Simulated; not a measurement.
## LaTe₂ in the UAs2-type structure

Computed with an electronic-structure code (plane waves, PAW, 420 eV cutoff): HSE06, scalar-relativistic, no spin polarisation, Γ-centred 6×6×4 mesh, 0.05 eV Gaussian smearing. The datasets are the program's generated set soft_2.

```
La Te
1.0
     4.54832    0.00000    0.00000
     0.00000    4.54832    0.00000
     0.00000    0.00000    9.21346
La Te
2 4
Direct
  0.50000 0.00000 0.27247
  0.00000 0.50000 0.72753
  0.50000 0.00000 0.63341
  0.00000 0.50000 0.36659
  0.00000 0.00000 0.00000
  0.50000 0.50000 0.00000
```

The start was a prototype's sites filled with these elements; the Crystallography Open Database holds the compound in this structure.

The volume is at zero pressure for this level.

| Property | Result |
| --- | --- |
| Space group | P4/nmm (No. 129) |
| Volume | 31.77 Å³/atom |
| Band gap | zero (metallic) |
| Density of states at the Fermi level | about 0.2 states/(eV·atom) |
| f electrons (orthogonalised atomic orbitals) | La 0.16 |

**The experiment.** The Crystallography Open Database holds a cell as deposited of tetragonal LaTe2 (space group P4/nmm), temperature not stated (1985): a, c = 4.556, 9.176 Å, 31.75 Å³/atom.

**Comparison.** The computed cell (4.548, 9.213 Å, 31.77 Å³/atom) differs from the database's by +0.1 % in volume, about +0.0 % in length. Agreement this close is partly luck: the calculation is for a static lattice, the crystal has zero-point motion and thermal expansion.

These numbers lack spin–orbit coupling. For a metal under a hybrid functional this mesh is coarse.

The HSE06 single point behind this (6 atoms in its input) needed 3.3 min (wall time) on 4 threads of Arm Neoverse V1, with a peak memory of 5.6 GiB. Command: `dft run input.yaml --threads 4 --pin off --max-ram 8192MiB --backend cpu --events-out ev --progress --plain --runs-dir out`. The host was shared, and the program was a development build.
